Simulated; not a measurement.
This input for zincblende-structured TiTe was spoiled on purpose:

```yaml
crystal:
  lattice:
    - [0.0, 3.1892853248, 3.1892853248]
    - [3.1892853248, 0.0, 3.1892853248]
    - [3.1892853248, 3.1892853248, 0.0]
  atoms:
    - { symbol: Ti, position: [0.0, 0.0, 0.0], spin: 2.0 }
    - { symbol: Te, position: [0.25, 0.25, 0.25] }
basis:
  ecutwfc: 420
  ecutrho_ratio: 4
kpoints:
  mp_grid: { grid: [10, 10, 10] }
hamiltonian:
  xc: pbe
scf:
  occupations: { method: gaussian, width: 0.05 }
  max_iter: 1
output:
  forces: true
  stress: true
magnetization:
  spin_polarized: true
```

Launched as:
```sh
dft run input.yaml --threads 2 --pin off --max-ram 2662MiB --backend cpu --events-out ev --progress --plain --runs-dir out
```

What is wrong with it?

Too few SCF iterations. Against the sound input: scf.max_iter: 1.

What the program printed:

SCF trace (energy estimate counted from the last row):
| iteration | ΔE (eV) | density residual (eV) | M (μB) |
| --- | --- | --- | --- |
| 1 | 0.000 | 3.73e-1 | 1.881 |

```
Error: did not converge after 1 iterations: dr2 = 3.73e-1 (threshold 1.00e-7), under the density mixer `msr1`, which `scf.mixing.algorithm: auto` chose by the deck's other keys (type `scf.mixing.algorithm: msr1` to keep it); raise `scf.max_iter`, which need not help a stalled SCF, or adjust the mixing (`scf.mixing`) or, under a smearing, its width (`scf.occupations.width`, in either direction: another width is another result); this SCF holds its density and magnetisation to the symmetry operations that it keeps, and cannot end on a state that breaks one of them: if the state sought breaks one, re-run with `crystal.symmetry.detect: false`, without `crystal.symmetry.time_reversal: true`, on a non-collinear deck whose state breaks time reversal, with `crystal.symmetry.time_reversal: false` beside it (there exact exchange or a DFT+U term alone can polarise the run; a magnetic state wants starting …
```

The run ended without convergence. Cost: 2.5 s on 2 threads of Arm Neoverse V1, with other jobs on the host, peak memory 0.39 GiB. The run before the change (PBE, 420 eV, 10×10×10 mesh) gave:

```tsv
run	P (GPa)	gap on the mesh (eV)	cell moment (μB)	largest force component (eV/Å)
sound	0.0	metal	2.00	0.000
```

The two runs also differ in their start: the sound one had the moments 1.69, 0.00 μB typed, and went on from the state of an earlier run.

The start was a prototype's sites filled with these elements. The Crystallography Open Database lists the compound in space group P63/mmc, so this is a trial structure.

Of that run: The moments were started parallel, and the real magnetic order may be another.
